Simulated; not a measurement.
Polymorphs of Ga3S2

Computed with an electronic-structure code, DFT PBE, scalar-relativistic, plane waves, PAW. Settings: cutoff 420 eV, Γ-centred meshes spaced at most about 0.3 Å⁻¹, and about 0.25 Å⁻¹ or finer for metals (2π included), Gaussian smearing. No spin polarisation.

Energies over the elements count from the elements' standard structures at the same level, with no fitted energy shifts.

These are static total energies at zero pressure. Only the structures computed here compete, so a lower one can exist. In P-6m2, I4/mmm, P6/mmm, Pm-3m an odd number of electrons in the primitive cell allows no gap without spin; a larger cell or a magnetic state could open one. The reference form of S is held partly by dispersion forces, which this level lacks.

Invented guesses were relaxed alike, and ends that match in structure were merged. ΔE counts from the first row. Coordination counts S atoms around Ga (those within 1.25 times the shortest such distance or 1.15 times the sum of covalent radii, 1.27 where that leaves under three; a plus sign parts nearer from farther groups; the shortest distance is added where it exceeds 1.18 times the sum of covalent radii; a slash parts the counts of unlike sites). The ends were matched against large subsets of the Crystallography Open Database and the Materials Project, so a missing match doesn't prove that a structure is unreported.

| # | reached from | type and space group | atoms | Å³/atom | coordination | ΔE (meV/atom) | gap on mesh (eV) | in databases |
| --- | --- | --- | --- | --- | --- | --- | --- | --- |
| 1 | Co3Ge2 type (P-6m2) | P-6m2 (No. 187) | 5 | 22.0 | Ga 3/3+3 from 2.9 Å | 0 | 0.00 | no match |
| 2 | Mg3P2 type (Pn-3m) | Pn-3m (No. 224) | 10 | 25.0 | Ga 4 from 2.7 Å | 16 | 0.00 | no match |
| 3 | random cell | I4/mmm (No. 139) | 5 | 20.2 | Ga 2/4+4 from 2.9 Å | 70 | 0.00 | no match |
| 4 | random cell | P6/mmm (No. 191) | 5 | 20.3 | Ga 2/12 from 3.7 Å | 250 | 0.00 | no match |
| 5 | random cell | Pm-3m (No. 221) | 5 | 25.5 | Ga 2 | 371 | 0.00 | no match |

The lowest: Space group P-6m2 (No. 187), hexagonal, a = 4.336 Å, c = 6.750 Å. Around Ga on a site of symmetry 3m lie 1 Ga at 2.80 Å, 3 S at 2.87 Å, 3 S at 3.19 Å and 3 Ga at 3.19 Å; Ga on a site of symmetry -6m2 has 3 S at 2.50 Å, 6 Ga at 3.19 Å and 2 S at 3.37 Å; S on its first site is surrounded by 6 Ga at 2.87 Å and 2 Ga at 3.37 Å; S on its second site has 3 Ga at 2.50 Å and 6 Ga at 3.19 Å. Its energy over the elements is −0.07 eV/atom. Whether it is stable depends on the other phases of the system, which aren't compared here. An observed structure of this formula, if there is one, may be missing.

```
CELL_PARAMETERS angstrom
4.33567 0.00000 0.00000
-2.16784 3.75480 0.00000
0.00000 0.00000 6.74951
ATOMIC_POSITIONS crystal
Ga 0.66667 0.33333 0.20723
Ga 0.66667 0.33333 0.79277
Ga 0.00000 0.00000 0.50000
S 0.00000 0.00000 0.00000
S 0.33333 0.66667 0.50000
```

The second: Space group Pn-3m (No. 224), cubic, a = 6.299 Å. Ga has 4 S at 2.73 Å and 4 Ga at 3.15 Å; S is surrounded by 6 Ga at 2.73 Å. Counting S atoms around Ga, the first has Ga 3/3+3 from 2.9 Å and the second has Ga 4 from 2.7 Å. Cells relaxed within their symmetry can be saddle points.

```cif
data_structure
_symmetry_space_group_name_H-M 'Pn-3m:1'
_symmetry_Int_Tables_number 224
_cell_length_a 6.2994
_cell_length_b 6.2994
_cell_length_c 6.2994
_cell_angle_alpha 90.000
_cell_angle_beta 90.000
_cell_angle_gamma 90.000
_cell_volume 249.98
loop_
_atom_site_label
_atom_site_type_symbol
_atom_site_symmetry_multiplicity
_atom_site_Wyckoff_symbol
_atom_site_fract_x
_atom_site_fract_y
_atom_site_fract_z
_atom_site_occupancy
Ga1 Ga 6 d 0.00000 0.50000 0.50000 1
S1 S 4 b 0.25000 0.25000 0.25000 1
```

Some structure types and database cells were kept out of the candidates from the start, so a known form may be missing.
